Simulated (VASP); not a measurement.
# BiCl₃: screened Coulomb integrals of an active space by constrained RPA

BiCl₃, molecule in box, 4 atoms in the cell.

| Functional | Screened Coulomb integral, mean over all pairs of target states (eV) | Bare Coulomb integral, mean over all pairs (eV) | Screened exchange between different states, mean (eV) | Bare exchange between different states, mean (eV) |
|---|---|---|---|---|
| LDA | 5.18 | 7.19 | 0.20 | 0.34 |
| PBE | 5.18 | 7.17 | 0.20 | 0.35 |
| r2SCAN | 5.37 | 7.24 | 0.22 | 0.36 |
| PBE0 | 5.57 | 7.13 | 0.26 | 0.43 |
| HSE06 | 5.39 | 7.14 | 0.26 | 0.43 |

Limits: row 1: another level lies only 0.03 eV from the targets, so small changes of the settings can swap it in; the molecule sits in a small periodic box, whose images bear on all the integrals, and no larger one was tried; row 2: another level lies only 0.04 eV from the targets, so small changes of the settings can swap it in; row 3: another level lies only 0.08 eV from the targets, so small changes of the settings can swap it in.

## Input of the first row

INCAR.step1:
```
  ALGO = Normal
  EDIFF = 1E-7
  ENCUT = 350
  GGA = CA
  ISMEAR = -1
  LASPH = True
  LCHARG = False
  LWAVE = True
  NELM = 150
  PREC = Accurate
  SIGMA = 0.02
```

INCAR.step2, as INCAR.step1 but for:
```
- ALGO = Normal
- NELM = 150
+ ALGO = Exact
+ LOPTICS = True
+ NBANDS = 139
+ NELM = 1
```

INCAR.step3:
```
  ALGO = CRPA
  ENCUT = 350
  ENCUTGW = 90
  GGA = CA
  ISMEAR = -1
  LASPH = True
  LCHARG = False
  LOCALIZED_BASIS = BLOCH
  LWAVE = False
  NBANDS = 140
  NCRPA_BANDS = 19 20
  NTARGET_STATES = 19 20
  PREC = Accurate
  PRECFOCK = Fast
  SIGMA = 0.02
```

KPOINTS:
```
k-points
0
Gamma
  1 1 1
```

POSCAR:
```
BiCl3
1.0
    6.8500000000      0.0000000000      0.0000000000
    0.0000000000      8.5600000000      0.0000000000
    0.0000000000      0.0000000000      8.1900000000
Cl Bi
3 1
Direct
    0.6352627800      0.5818165900      0.6946947500
    0.5112627600      0.2922838800      0.3826801000
    0.4256277300      0.7077161200      0.3053052500
    0.3647372200      0.5157885500      0.5168437100
```

Commands (each step's output is kept before the next begins):
```
cat potpaw_LDA.64/Cl_GW/POTCAR potpaw_LDA.64/Bi_d_GW/POTCAR > POTCAR
cp INCAR.step1 INCAR
mpirun -np 4 vasp_std > vasp.out
cp INCAR.step2 INCAR
mpirun -np 4 vasp_std > vasp.out
cp INCAR.step3 INCAR
mpirun -np 4 vasp_std > vasp.out
```

Changes of the last row against the first:
```
(all steps)
- GGA = CA
+ GGA = PE
+ LHFCALC = True
+ HFSCREEN = 0.2
- cat potpaw_LDA.64/Cl_GW/POTCAR potpaw_LDA.64/Bi_d_GW/POTCAR > POTCAR
+ cat potpaw_PBE.64/Cl_GW/POTCAR potpaw_PBE.64/Bi_d_GW/POTCAR > POTCAR
```

VASP 6.6.1 took 429 s on 4 cores (Intel Xeon Platinum 8488C (Sapphire Rapids)), a shared host.
